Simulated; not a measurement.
An input:

```yaml
crystal:
  lattice:
    - [-3.2580420892, 2.8460387532, 1.3743600625]
    - [2.8460387532, -3.2580420892, 1.3743600625]
    - [2.3745602247, 2.3745602247, -2.1289449269]
  atoms:
    - { symbol: Al, position: [0.9887898961, 0.0112101039, 1.0] }
    - { symbol: Al, position: [0.7612101039, 0.2387898961, 0.5] }
hamiltonian:
  xc: r2scan
  pseudopotentials:
    kind: paw
    paw:
      Al: "pseudopotentials/Al.paw"
basis:
  ecutwfc: 500
  fft_grid_basis: typed
kpoints:
  mp_grid: { grid: [26, 26, 18], shift: [0, 0, 0] }
magnetization:
  spin_polarized: false
scf:
  occupations: { method: fermi_dirac, width: 0.1 }
```

Output

```
Engine: dft, x86_64-unknown-linux-gnu
Pseudopotentials: kind: paw
Pseudopotential: Al, paw, valence charge 3, recommended cutoff 500 eV (meta_gga) 
Functional definition: r2SCAN
  parameter k0 = 0.174
  parameter k1 = 0.065
  parameter a1 = 4.9479
  exchange = r2scan_x(k0 = k0, k1 = k1, a1 = a1)
  correlation = r2scan_c
Crystal: 2 atoms, lattice volume = 34.487 Å³
Basis set: ecut = 500 eV, 885 PW (Γ), exchange–correlation on 144×144×120 points (64 copies of the dense FFT grid, shifted against one another)
Bands: 7, of which v1, the nominal top of the filled ones, is band 3 counted from 1 (2 counted from 0)
Symmetry: 4 space group operations
Space group: C2/c (ITA 15), of the structure as read, at distance tolerance 3.3e-5 Å
k-points: 3174 of 12168
Non-local potential: Al, projectors of the file, l = 0: 2, l = 1: 2, l = 2: 1
PAW form: soft (Blöchl's): semilocal exchange-correlation on the pseudo side does not see the compensation charge
PAW frozen core: Al, regenerated for the run's functional (the file was generated under x = pbe(κ = 0.804, μ = 0.2195149727645171), c = pbe(β = 0.06672455060314922))
PAW one-centre angular grid: Al, 302 points (default); XC on 160 Gauss nodes
Initial density: superposition of atomic densities (neutral atoms: chi_scale 0, normalization atom), corrected by the library's trained network
Initial wavefunctions: pseudopotential atomic-orbital guess
Functional: x = r2scan, c = r2scan; τ floored in thin density (d = 2e-4 eV/Å³)
SCF iter   1: F=—  HF=-1080.580538 eV  |F-HF|=—  |Δ(HF+E_count)|=         —  Δρ=2.69e-3  dr2=2.84e-3  dr2_τ=8.32e-3  ethr=1.77e-3  ⟨swp⟩=5.2  Hψ=182413  notcnv=0
SCF iter   2: F=—  HF=-1080.598149 eV  |F-HF|=—  |Δ(HF+E_count)|=   1.76e-2  Δρ=2.20e-3  dr2=1.84e-3  dr2_τ=8.12e-6  ethr=4.74e-5  ⟨swp⟩=2.0  Hψ=69737  notcnv=0  defer=91
SCF iter   3: F=—  HF=-1080.597794 eV  |F-HF|=—  |Δ(HF+E_count)|=   3.54e-4  Δρ=3.86e-4  dr2=3.85e-5  dr2_τ=1.71e-6  ethr=3.07e-5  ⟨swp⟩=2.6  Hψ=31445  notcnv=0  defer=91
SCF iter   4: F=—  HF=-1080.597957 eV  |F-HF|=—  |Δ(HF+E_count)|=   1.63e-4  Δρ=1.37e-4  dr2=5.50e-6  dr2_τ=7.30e-8  ethr=6.42e-7  ⟨swp⟩=2.0  Hψ=32191  notcnv=0  defer=91
SCF iter   5: F=—  HF=-1080.597980 eV  |F-HF|=—  |Δ(HF+E_count)|=   2.27e-5  Δρ=5.35e-5  dr2=2.14e-6  dr2_τ=6.98e-9  ethr=9.16e-8  ⟨swp⟩=2.0  Hψ=32660  notcnv=0  defer=91
SCF iter   6: F=—  HF=-1080.597981 eV  |F-HF|=—  |Δ(HF+E_count)|=   9.34e-7  Δρ=1.73e-5  dr2=1.96e-7  dr2_τ=7.03e-10  ethr=3.56e-8  ⟨swp⟩=2.1  Hψ=31731  notcnv=0  defer=91
SCF iter   7: F=-1080.597981 eV  HF=-1080.597981 eV  |F-HF|=2.84e-8  |Δ(HF+E_count)|=   1.80e-7  Δρ=4.99e-6  dr2=1.07e-8  dr2_τ=3.49e-11  ethr=1.67e-9  ⟨swp⟩=2.0  Hψ=41417  notcnv=0
SCF 1 converged in 7 iterations: F = -1080.597981 eV  dr2 = 1.07e-8
SCF converged after 7 iterations
Free energy (F): -1080.597981 eV
Harris-Foulkes:  -1080.597981 eV  (|F-HF|=2.84e-8)
Internal energy: -1080.572037 eV  (E = F + TS)
E sigma→0 (E₀):  -1080.585009 eV
Entropy (-TS):   -0.025944 eV (-12.972 meV/atom)
Fermi energy:    7.463128 eV
--- Per-component energies (eV) ---
  E_band       = 17.002861
  E_kinetic    = 45.555379
  E_local      = 16.175792  (includes V_loc(G=0)·N_el)
  E_nonlocal   = 19.672629
  E_hartree    = 0.845527
  E_xc         = -72.978376
  E_vxc        = -61.639353  (∫ρ·V_xc dr)
  E_paw        = -946.282843  (= ΣΔE_a)
  E_vpaw       = -6.883435  (= ΣTr[D̂ρ^β])
  E_aug_tail   = -0.000002  (compensation charges beyond the density's cutoff)
  E_vtau       = 2.430613  (kinetic-family band-sum trace: ∫τ·v_τ [+ j·A + Jᵃ·Aᵃ] dr)
  E_ewald      = -143.439927
  E_core_change = -0.120216  (= ΣΔE_core)
  E_smearing   = -0.025944  (= −TS)
  E_closure    = 0.000000  (closes the sum)
  Σ components = -1080.597981   (vs F -1080.597981, Δ=0.00e0)
```

Launched by

```sh
dft run input.yaml --threads 1 --pin off --max-ram 3584MiB --backend cpu --events-out ev --progress --plain --runs-dir out
```

On 1 thread of Intel(R) Xeon(R) Platinum 8259CL CPU @ 2.50GHz (Skylake/Cascade Lake) (shared host) this took about 140 s of wall time and 130 s of CPU time.
